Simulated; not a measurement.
# CmAs (rocksalt): exact exchange against the cheap answer (a further series), part 2 of 3

Aim: see how the gap and pressure of CmAs (rocksalt) move with the amount and range of exact exchange, and what each run costs.

DFT at several levels, plane waves, PAW. The steps go on from the part before.

## Step 3: PBE0 form (fraction 0.15)

input.yaml

```yaml
crystal:
  lattice:
    - [0.0, 2.9504988144, 2.9504988144]
    - [2.9504988144, 0.0, 2.9504988144]
    - [2.9504988144, 2.9504988144, 0.0]
  atoms:
    - { symbol: Cm, position: [0.5, 0.5, 0.5], spin: 7.5 }
    - { symbol: As, position: [0.0, 0.0, 0.0] }
basis:
  ecutwfc: 420
  ecutrho_ratio: 4
kpoints:
  mp_grid: { grid: [6, 6, 6] }
hamiltonian:
  xc: { exchange: pbe, correlation: pbe, exx: { coeff: 0.15 } }
scf:
  occupations: { method: gaussian, width: 0.05 }
  n_extra_bands: 13
output:
  forces: true
  stress: true
  eigenvalues: true
  populations: true
  hubbard: { sites: [{ species: Cm, l: f }] }
  dos: { projected: true, de: 0.02 }
magnetization:
  spin_polarized: true
checkpoint:
  read: start.run
  write: ck
  compress: false
  write_wavefunctions: false
  write_every: 100000
```

start.run holds the state of a PBE+U run on this cell.

The run is started by

```
$ dft run input.yaml --threads 4 --pin off --max-ram 6144MiB --backend cpu --events-out ev --progress --plain --runs-dir out
```

Standard output:

```text
Warning: output.stress: scf.convergence.dr2_threshold = 1e-7 eV (the SCF's general default) is looser than the 2e-10 eV advised for a printed stress (1e-10 eV for each atom of the cell: 2). What an SCF threshold leaves in a stress goes as its square root, and in the free energy as the threshold itself, and one threshold admits the most on a small cell: of the crystals measured, under no hybrid functional and no lock of the moments, on runs that ended without the residual-converged pass, on stresses that held no estimate of that error, the worst erred by over 100 MPa in a component at 1e-7 eV an atom and by under 5 at 1e-10. Set scf.convergence.dr2_threshold to 2e-10 eV or tighter. The threshold is an SCF's pass mark: one that does not reach it within its budget of iterations ends unconverged, or closes short of it on a stop that the run arms, and scf.convergence.dr2_threshold's page says what that costs each kind of run
Warning: output.stress: scf.exx.energy_threshold = 1e-6 eV is looser than the 2e-8 eV advised for a stress under a hybrid functional (1e-8 eV for each atom of the cell: 2). Every SCF of the exchange loop can meet its threshold on dr2 while the loop round them stops early: no threshold on dr2 bounds what that leaves in the stress. Set scf.exx.energy_threshold to 2e-8 eV or tighter. The threshold is the loop's pass mark: a loop that does not reach it within its budget of cycles ends unconverged, and scf.exx.energy_threshold's page has the law
Warning: checkpoint.read: spin seed differs: saved 1c1f0e92efc4…, current ac728a147130…; the loaded state replaces the seed-built initial guess (but the starting_ns of a DFT+U solve that opens without the state's occupation matrices), so the run may converge into the producing seed's basin, or, where the symmetry group that follows from this deck's starting moments and starting_ns does not hold the saved magnetisation, lose that magnetisation at its first build. Where atoms have moved since the state was saved, this difference can also decide whether moments are moved with them. A self-consistent run of this deck without the state starts from its starting moments and, under a DFT+U term, its starting_ns
Warning: checkpoint.read: hamiltonian.xc differs: saved pbe, current {"exchange":"pbe","correlation":"pbe","exx":{"coeff":0.15,"omega":null}}; the SCF iterates under this deck's functional from the saved state
Warning: checkpoint.read: the saved state's DFT+U term is not this run's: `term`: saved present, current none. As far as this difference goes, the run starts from the state without its orbitals and occupation matrices. It converges under its own deck, and can end on the saved state's solution where another lies lower in energy: compare its result with that of a run that reads no state
Warning: RAYON_NUM_THREADS=4 ignored (pool sized by the plan → 4); use --threads N
Cm: projections on atomic orbitals take those of the free atom [Xe 4f14 5d10] 5f7 6s2 6p6 6d1 7s2, of charge +0.00 (hamiltonian.pseudopotentials.projection_atoms); the dataset's partial waves leave at most 1.5e-4 of an orbital's norm unspanned inside its sphere
scf.n_extra_bands = 13 over 17 filled bands (N_el = 33.0): the run solves 30 bands
Engine: dft, x86_64-unknown-linux-gnu
Pseudopotentials: kind: paw
Pseudopotential: Cm, paw, valence charge 18, recommended cutoff 420 eV (normal), Cm.paw
Pseudopotential: As, paw, valence charge 15, recommended cutoff 420 eV (normal), As.paw
Functional definition: unnamed
  parameter a_1 = 0.15
  exchange = (1 - a_1)*pbe_x + a_1*exact_x
  correlation = pbe_c
Crystal: 2 atoms, lattice volume = 51.371 Å³
Basis set: ecut = 420 eV, 965 PW (Γ), exchange–correlation on 60×60×60 points (8 copies of the dense FFT grid, shifted against one another)
Bands: 30, of which v1, the nominal top of the filled ones, is band 17 counted from 1 (16 counted from 0)
Symmetry: 48 space group operations
Space group: Fm-3m (ITA 225), of the structure as read, at distance tolerance 3.7e-5 Å
Magnetic group: BNS 225.116 (UNI 1618), of the structure as read, at distance tolerance 3.7e-5 Å
k-points: 16 of 216
Non-local potential: Cm, projectors of the file, l = 0: 3, l = 1: 2, l = 2: 2, l = 3: 3
Non-local potential: As, projectors of the file, l = 0: 2, l = 1: 2, l = 2: 3, l = 3: 1
PAW form: soft (Blöchl's): semilocal exchange-correlation on the pseudo side does not see the compensation charge
PAW frozen core: Cm, regenerated for the run's functional, and the local potential with it (the file was generated under x = pbe(κ = 0.804, μ = 0.2195149727645171), c = pbe(β = 0.06672455060314922))
PAW frozen core: As, regenerated for the run's functional, and the local potential with it (the file was generated under x = pbe(κ = 0.804, μ = 0.2195149727645171), c = pbe(β = 0.06672455060314922))
PAW one-centre angular grid: Cm, 590 points (default); XC on 64 Gauss nodes
PAW one-centre angular grid: As, 590 points (default); XC on 64 Gauss nodes
Initial density: read from a saved state, or passed on in memory by an earlier SCF of this step, an earlier step, the calling program or the single point that the run made first
Starting moments: Σ|m| = 7.5 μB on 1 of 2 sites; this step starts from the density that it was given
Initial wavefunctions: pseudopotential atomic-orbital guess
Functional: x = 0.85 pbe(κ = 0.804, μ = 0.2195149727645171) + 0.15 exact, c = pbe(β = 0.06672455060314922)
Frozen-core exchange: fock
iter 1 solved again at ethr=4.36e-5 eV; its pass at ethr=1.00e-1 eV (dr2=1.44e-2 eV) is discarded
SCF iter   1: F=—  HF=-21050.329344 eV  |F-HF|=—  |Δ(HF+E_count)|=         —  Δρ=3.66e-3 (↑3.21e-3 ↓3.66e-3)  dr2=2.13e-2  dr2_m=4.33e-4  M=6.992 μB ∫|m|=7.236 μB  β_m=0.30  ethr=4.36e-5  ⟨swp⟩=4.3  Hψ=4845  notcnv=0
preconditioner: auto → none  [insulator: Δε(μ)=0.193 eV  Ē_g=16.176 eV  σ=0.050 eV  W_gap=0.58  n_scr=14 (ndim 8)  ℏωp=23.7 eV  f_vac=0.000  D(μ)=0.75/eV (n_scr^D=0)]
SCF iter   2: F=—  HF=-21050.322743 eV  |F-HF|=—  |Δ(HF+E_count)|=   6.60e-3  Δρ=1.91e-3 (↑1.09e-3 ↓1.91e-3)  dr2=5.47e-3  dr2_m=4.40e-4  M=6.989 μB ∫|m|=7.237 μB  β_m=0.37  ethr=4.36e-5  ⟨swp⟩=3.0  Hψ=2184  notcnv=0
SCF iter   3: F=—  HF=-21050.322414 eV  |F-HF|=—  |Δ(HF+E_count)|=   3.29e-4  Δρ=9.43e-4 (↑6.56e-4 ↓9.43e-4)  dr2=3.84e-3  dr2_m=2.04e-4  M=6.989 μB ∫|m|=7.237 μB  β_m=0.53  ethr=4.89e-6  ⟨swp⟩=3.0  Hψ=1989  notcnv=0
SCF iter   4: F=—  HF=-21050.322543 eV  |F-HF|=—  |Δ(HF+E_count)|=   1.29e-4  Δρ=2.38e-4 (↑2.38e-4 ↓2.11e-4)  dr2=4.23e-3  dr2_m=1.80e-5  M=6.991 μB ∫|m|=7.237 μB  β_m=0.52  ethr=5.34e-7  ⟨swp⟩=3.0  Hψ=1646  notcnv=0
iter 5 solved again at ethr=2.28e-9 eV; its pass at ethr=1.09e-7 eV (dr2=7.51e-7 eV) is discarded
SCF iter   5: F=—  HF=-21050.322546 eV  |F-HF|=—  |Δ(HF+E_count)|=   2.73e-6  Δρ=2.88e-5 (↑2.29e-5 ↓2.88e-5)  dr2=7.51e-7  dr2_m=1.78e-7  M=6.991 μB ∫|m|=7.238 μB  β_m=0.66  ethr=2.28e-9  ⟨swp⟩=4.2  Hψ=4097  notcnv=0  defer=1
SCF iter   6: F=-21050.322547 eV  HF=-21050.322547 eV  |F-HF|=1.90e-8  |Δ(HF+E_count)|=   3.89e-7  Δρ=7.33e-6 (↑7.33e-6 ↓6.41e-6)  dr2=1.36e-8  dr2_m=1.77e-8  M=6.992 μB ∫|m|=7.238 μB  ethr=2.28e-9  ⟨swp⟩=3.0  Hψ=1825  notcnv=0
SCF 1 converged in 6 iterations: F = -21050.322547 eV  dr2 = 1.36e-8
hybrid outer 1: dexx = +1.405e-2 eV, tail = 1.01e-2 eV
Initial density: handed on by an earlier stage of this run
Initial wavefunctions: those handed on with the density
Frozen-core exchange: fock
SCF iter   1: F=—  HF=-21050.339191 eV  |F-HF|=—  |Δ(HF+E_count)|=         —  Δρ=9.61e-4 (↑4.94e-4 ↓9.61e-4)  dr2=9.06e-4  dr2_m=1.92e-4  M=7.000 μB ∫|m|=7.254 μB  β_m=0.30  ethr=1.53e-4  ⟨swp⟩=2.0  Hψ=1920  notcnv=0
preconditioner: auto → none  [insulator: Δε(μ)=0.260 eV  Ē_g=16.161 eV  σ=0.050 eV  W_gap=0.50  n_scr=14 (ndim 8)  ℏωp=23.7 eV  f_vac=0.000  D(μ)=0.63/eV (n_scr^D=0)]
SCF iter   2: F=—  HF=-21050.338964 eV  |F-HF|=—  |Δ(HF+E_count)|=   2.27e-4  Δρ=5.35e-4 (↑5.35e-4 ↓3.73e-4)  dr2=1.54e-4  dr2_m=7.46e-5  M=7.000 μB ∫|m|=7.255 μB  β_m=0.40  ethr=2.57e-6  ⟨swp⟩=2.5  Hψ=1562  notcnv=0
SCF iter   3: F=—  HF=-21050.338943 eV  |F-HF|=—  |Δ(HF+E_count)|=   2.13e-5  Δρ=2.08e-4 (↑2.08e-4 ↓1.43e-4)  dr2=5.96e-5  dr2_m=6.68e-6  M=7.000 μB ∫|m|=7.255 μB  β_m=0.59  ethr=3.30e-7  ⟨swp⟩=3.0  Hψ=1639  notcnv=0
SCF iter   4: F=—  HF=-21050.338948 eV  |F-HF|=—  |Δ(HF+E_count)|=   5.55e-6  Δρ=2.61e-5 (↑2.51e-5 ↓2.61e-5)  dr2=4.10e-5  dr2_m=2.50e-7  M=7.000 μB ∫|m|=7.256 μB  β_m=0.69  ethr=5.55e-8  ⟨swp⟩=2.8  Hψ=1589  notcnv=0
SCF iter   5: F=-21050.339410 eV  HF=-21050.339416 eV  |F-HF|=6.13e-6  |Δ(HF+E_count)|=   4.68e-4  Δρ=1.26e-4 (↑8.79e-5 ↓1.26e-4)  dr2=9.96e-6  dr2_m=4.61e-6  M=7.000 μB ∫|m|=7.258 μB  ethr=5.72e-10  ⟨swp⟩=4.6  Hψ=3399  notcnv=0
SCF 2 stopped early in 5 iterations: F = -21050.339410 eV  dr2 = 9.96e-6
hybrid outer 2: dexx = +5.103e-4 eV, tail = 1.27e-4 eV, Δε = 2.40e-1 eV (about 2.19e-2 eV left of the loop's levels)
Frozen-core exchange: fock
SCF iter   1: F=—  HF=-21050.339249 eV  |F-HF|=—  |Δ(HF+E_count)|=         —  Δρ=3.70e-5 (↑1.09e-5 ↓3.70e-5)  dr2=4.34e-6  dr2_m=2.58e-7  M=7.000 μB ∫|m|=7.259 μB  β_m=0.30  ethr=6.02e-7  ⟨swp⟩=2.1  Hψ=1923  notcnv=0
preconditioner: auto → none  [insulator: Δε(μ)=0.294 eV  Ē_g=16.159 eV  σ=0.050 eV  W_gap=0.50  n_scr=14 (ndim 8)  ℏωp=23.7 eV  f_vac=0.000  D(μ)=0.63/eV (n_scr^D=0)]
SCF iter   2: F=—  HF=-21050.339249 eV  |F-HF|=—  |Δ(HF+E_count)|=   7.88e-8  Δρ=9.31e-6 (↑9.31e-6 ↓8.72e-6)  dr2=3.64e-6  dr2_m=3.44e-8  M=7.000 μB ∫|m|=7.259 μB  β_m=0.65  ethr=2.20e-9  ⟨swp⟩=3.0  Hψ=1686  notcnv=0
SCF iter   3: F=—  HF=-21050.339420 eV  |F-HF|=—  |Δ(HF+E_count)|=   1.71e-4  Δρ=8.88e-6 (↑7.37e-6 ↓8.88e-6)  dr2=1.50e-7  dr2_m=4.82e-9  M=7.000 μB ∫|m|=7.259 μB  β_m=0.65  ethr=2.39e-11  ⟨swp⟩=4.9  Hψ=3245  notcnv=0
SCF iter   4: F=-21050.339420 eV  HF=-21050.339420 eV  |F-HF|=9.31e-10  |Δ(HF+E_count)|=   4.24e-8  Δρ=1.98e-6 (↑1.76e-6 ↓1.98e-6)  dr2=9.32e-9  dr2_m=1.08e-9  M=7.000 μB ∫|m|=7.259 μB  ethr=2.39e-11  ⟨swp⟩=3.9  Hψ=2338  notcnv=0
SCF 3 converged in 4 iterations: F = -21050.339420 eV  dr2 = 9.32e-9
  Residual-converged pass: ⟨swp⟩=2.3  Hψ=1295  notcnv=0  max |occ|·‖R‖ = 2.4e-6 eV (tolerance 2.4e-6 eV)  dr2=9.34e-9  dr2_m=1.08e-9  dr2_onsite=1.08e-9  max |Δocc| = 4.0e-14
hybrid outer 3: dexx = +4.188e-7 eV, tail = 2.03e-7 eV, magnetization grown 1.0025 times (not accepted), Δε = 3.54e-3 eV (about 2.05e-4 eV left of the loop's levels)
Frozen-core exchange: fock
SCF iter   1: F=—  HF=-21050.339420 eV  |F-HF|=—  |Δ(HF+E_count)|=         —  Δρ=2.54e-6 (↑2.18e-6 ↓2.54e-6)  dr2=2.35e-9  dr2_m=1.52e-9  M=7.000 μB ∫|m|=7.259 μB  β_m=0.30  ethr=4.04e-10  ⟨swp⟩=3.4  Hψ=2096  notcnv=0
SCF iter   2: F=-21050.339420 eV  HF=-21050.339420 eV  |F-HF|=1.33e-9  |Δ(HF+E_count)|=  7.13e-10  Δρ=1.79e-6 (↑1.52e-6 ↓1.79e-6)  dr2=5.22e-10  dr2_m=8.19e-10  M=7.000 μB ∫|m|=7.259 μB  ethr=6.83e-12  ⟨swp⟩=3.0  Hψ=1653  notcnv=0
SCF 4 converged in 2 iterations: F = -21050.339420 eV  dr2 = 5.22e-10
  Residual-converged pass: ⟨swp⟩=2.1  Hψ=1471  notcnv=0  max |occ|·‖R‖ = 2.3e-6 eV (tolerance 2.4e-6 eV)  dr2=5.23e-10  dr2_m=8.24e-10  dr2_onsite=6.55e-10  max |Δocc| = 6.0e-14
hybrid outer 4: dexx = +7.648e-10 eV, tail = 3.99e-9 eV, Δε = 1.10e-4 eV (about 5.95e-5 eV left of the loop's levels), ΔF = 2.42e-29 eV/Å (tail inf)
this state was not tested for a lower state beside it, because the functional holds exact exchange (a hybrid, or Hartree-Fock), whose exchange loop this test does not read (fock_operator); the stability check (scf.self_checks: high) cannot read this state: a pseudopotential is PAW: the check reads norm-conserving sets alone
hybrid SCF converged: 4 outer / 17 inner (+0 warm-up), last move |dexx| = 7.65e-10 eV, tail = 3.99e-9 eV
Magnetization: 7.0000 μB (20.0000 up, 13.0000 down)
Absolute magnetization: 7.2549 μB (∫|ρ↑−ρ↓|, with the PAW one-centre terms)
Spin contamination: 0.0504 ħ² per cell (⟨S²⟩ above its minimum at these occupations)
Per-site moments (μB) at R_I (Å): [(6.803899307685357, 1.21708076094), (-0.12181231692411618, 1.21708076094)]
Free energy (F): -21050.339420 eV
Frozen-core exchange: fock
Harris-Foulkes:  -21050.339420 eV  (|F-HF|=1.33e-9)
Internal energy: -21050.338636 eV  (E = F + TS)
E sigma→0 (E₀):  -21050.339028 eV
Entropy (-TS):   -0.000784 eV (-0.392 meV/atom)
Fermi energy:    12.897962 eV
--- Per-component energies (eV) ---
  E_band       = -239.334126
  E_kinetic    = 460.115857
  E_local      = -3435.837897  (includes V_loc(G=0)·N_el)
  E_nonlocal   = 109.974388
  E_hartree    = 1599.083053
  E_xc         = -221.336261
  E_vxc        = -235.696421  (∫ρ·V_xc dr)
  E_exx        = -73.769758  (= α·E_x^exact, valence–valence)
  E_paw        = -15699.248707  (= ΣΔE_a)
  E_vpaw       = -188.516865  (= ΣTr[D̂ρ^β])
  E_aug_tail   = 0.000008  (compensation charges beyond the density's cutoff)
  E_ewald      = -3789.083673
  E_core_change = -0.235647  (= ΣΔE_core)
  E_smearing   = -0.000784  (= −TS)
  E_closure    = -0.000000  (closes the sum)
  Σ components = -21050.339420   (vs F -21050.339420, Δ=0.00e0)
--- Forces (eV/Å), atoms counted from 1 ---
  atom   1  Cm     0.00000000    -0.00000000    -0.00000000
  atom   2  As     0.00000000    -0.00000000     0.00000000
  max |Σ_I F_I| component: 9.47e-29 eV/Å
--- Stress (GPa, compression-positive) ---
        1.488250       0.000000       0.000000
       -0.000000       1.488250       0.000000
        0.000000       0.000000       1.488250
  P = ⅓ Tr σ = 1.4882 GPa (14.882 kbar)
--- Band table (eV; the first three rows and the last of 32) ---
  k-point 0 ↑: bands = ["-40.8739", "-23.8339", "-23.8339", "-23.8210", "-23.8210", "-23.8210", "-9.8888", "-9.8888", "-9.8888", "0.8449", "8.4085", "8.4085", "8.4085", "8.6364", "8.8519", "8.8519", "8.8519", "14.1710", "14.1710", "14.1710", "14.4649", "14.4649", "14.4649", "15.4533", "15.4533", "16.1622", "21.3232", "29.2674", "29.2674", "29.2674"]
  k-point 1 ↑: bands = ["-40.8724", "-23.8340", "-23.8340", "-23.8209", "-23.8208", "-23.8208", "-9.9856", "-9.8948", "-9.8948", "1.2415", "8.3293", "8.4638", "8.4638", "8.6609", "8.8054", "8.8054", "8.8528", "11.5237", "12.2709", "12.2709", "15.0864", "15.1083", "15.1083", "17.5717", "17.5717", "18.3279", "22.4361", "25.5560", "26.8966", "26.8966"]
  k-point 2 ↑: bands = ["-40.8690", "-23.8344", "-23.8344", "-23.8208", "-23.8205", "-23.8205", "-10.1693", "-9.9064", "-9.9064", "2.1628", "8.0195", "8.6223", "8.6223", "8.7101", "8.7324", "8.7324", "8.8547", "9.4242", "10.7903", "10.7903", "15.8718", "16.4608", "16.4608", "19.8283", "20.4356", "20.4356", "22.8475", "23.8202", "23.8202", "26.0454"]
  k-point 15 ↓: bands = ["-36.7460", "-23.8547", "-23.8536", "-23.8415", "-23.8407", "-23.8403", "-7.2256", "-7.1039", "-7.0669", "2.1176", "10.3421", "10.6098", "11.0184", "14.5497", "15.4711", "15.6680", "15.7207", "15.7596", "15.8980", "16.0733", "16.9817", "17.8482", "18.9150", "20.1499", "20.2811", "21.8651", "24.3763", "25.9736", "26.5995", "27.2269"]
--- Löwdin populations: 2 sites ---
  site symbol       q [e]    m [muB]
     0     Cm     17.6509     7.1917
     1     As     15.3149    -0.1992
  spilling = 0.001036 (of n_electrons = 33.000000)
--- Occupation matrices: 1 shell (Löwdin-built; ε = 2.00e-2, provisional) ---
  Cm0 f_5F: site group Oh (m-3m)
  Cm0 f_5F up     Tr n = 6.9736  λ = 0.994 0.994 0.994 0.998 0.998 0.998 0.999  [7× z3 0.14 (T1u 0.43) T1u(0.43)]
  Cm0 f_5F dn     Tr n = 0.1228  λ = 0.001 0.011 0.011 0.011 0.030 0.030 0.030  [7× z3 0.14 (T1u 0.43) T1u(0.43)]
  Tr n, λ and their labels are of the run-group-symmetrised matrices; stabiliser: 48 of 96 elements of G0×{1,Θ} (closed), max defect 3.8e-15 at τ = 4.2e-3
```

Caution: an open 5f shell can settle in several states, and this one may not be the lowest; without spin-orbit coupling the 5f moments are spin alone, and levels and order of states can change in kind.

It took 45 s on 4 threads of Intel Xeon Platinum 8375C at 2.90GHz (Ice Lake), shared host; peak memory 2 GiB.

In short: volume 25.685 Å³/atom, pressure 1.49 GPa, no gap, moments in the atoms' spheres Cm 6.80; As -0.12 μB.

The density of states, summed over windows 1 eV wide (Fermi level at zero):

```
from  to    up  down  Cm 5f  Cm 6d  As 4p
  -7  -6  0.00  0.00   0.00   0.00   0.00
  -6  -5  0.02  0.00   0.00   0.00   0.01
  -5  -4  6.98  0.20   6.48   0.17   0.41
  -4  -3  0.80  0.61   0.35   0.24   0.63
  -3  -2  1.09  1.00   0.09   0.65   1.24
  -2  -1  0.85  1.17   0.13   0.60   1.21
  -1   0  0.24  0.02   0.02   0.09   0.15
   0   1  0.10  0.03   0.01   0.07   0.04
   1   2  0.26  0.50   0.20   0.45   0.07
   2   3  0.55  4.41   3.97   0.72   0.09
   3   4  0.77  2.44   2.18   0.75   0.11
   4   5  1.42  0.89   0.28   1.41   0.17
   5   6  1.01  1.29   0.11   1.41   0.27
```

The projection uses the shells of the potentials' files: it has no valence p orbitals on Cm, so such weight is missing from the shares.

The shells' filling, with natural orbitals sorted by occupation:

```
         shell  channel  electrons  over 0.8  0.2 to 0.8  under 0.2
Cm 5f (atom 1)       up       6.97         7           0          0
Cm 5f (atom 1)     down       0.12         0           0          7
```

[end of part 2 of 3]
